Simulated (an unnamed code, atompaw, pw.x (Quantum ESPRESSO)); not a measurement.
## Co: does the PAW (atompaw) potential hold in the solid?

atompaw 4.2.0.5 input, output lines left out:

```
Co 27
GGA-PBESOL scalarrelativistic loggrid 1500 logderivrange -2 5 176
4 4 3 0 0 0
4 0 1
4 1 0
3 2 8
0 0 0
c
c
c
v
c
c
v
v
2
3.00 2.40 2.40 2.30
y
1.45
n
y
3.15
n
y
2.75
n
custom rrkj gramschmidtortho sinc
3 -0.5 troulliermartins
3.00
2.10
3.00
3.00
1.40
1.40
```

Crystal test: bcc Co in pw.x 7.5, no spin, 17³ k-points, Fermi–Dirac smearing 0.01 Ry, cutoffs 110/900 Ry. The reference is all-electron LAPW (unnamed code) with the same functional, mesh and smearing; V0 and B0 come from Birch–Murnaghan fits to the pressures at five volumes. Errors are pseudo minus all-electron; Δ is the rms difference of the E(V) curves that follow from these fits, minima aligned, over ±6 % about the mean V0. Mesh and smearing are coarse, so the numbers serve the comparison and aren't converged zero-temperature values; the lattice is a test structure that the element need not adopt. Spin polarisation and strong correlation are left out, which matters for this element.

All-electron: a0 = 2.729 Å (V0 = 10.16 Å³/atom), B0 = 264.8 GPa.

Task: How far does the potential miss the all-electron equation of state?

Result: mean pressure error (GPa): -4.96; a0 (Å): 2.712; a0 error (%): -0.62; B0 error (%): +6.8; Δ (meV/atom): 11.0. The largest radius (3.00 bohr) exceeds half the bond length (2.23 bohr), so the spheres overlap, which is one possible source of error among others. This is a poor potential for the solid.

```
V (Å³/atom)  P all-electron (GPa)  P pseudo (GPa)
      9.621                 16.34           11.08
      9.874                  8.02            2.83
     10.127                  0.79           -4.24
     10.380                 -5.46          -10.25
     10.633                -10.89          -15.43
```

Task: At the middle volume, how do free energy and pressure move when the wave cutoff is lowered (ecutrho held at 900 Ry)?

Result:

```
cutoff (Ry)  shift of F (meV/atom)  shift of P (GPa)
         50                 +255.4            -24.35
         66                  +56.7             -0.13
         88                   +5.1             -0.77
```

The run at the middle volume (165 k-points, 14 iterations) took about 33 s on one core of a shared host (Intel(R) Xeon(R) 6975P-C, 96 threads, 744 GiB, load 20).
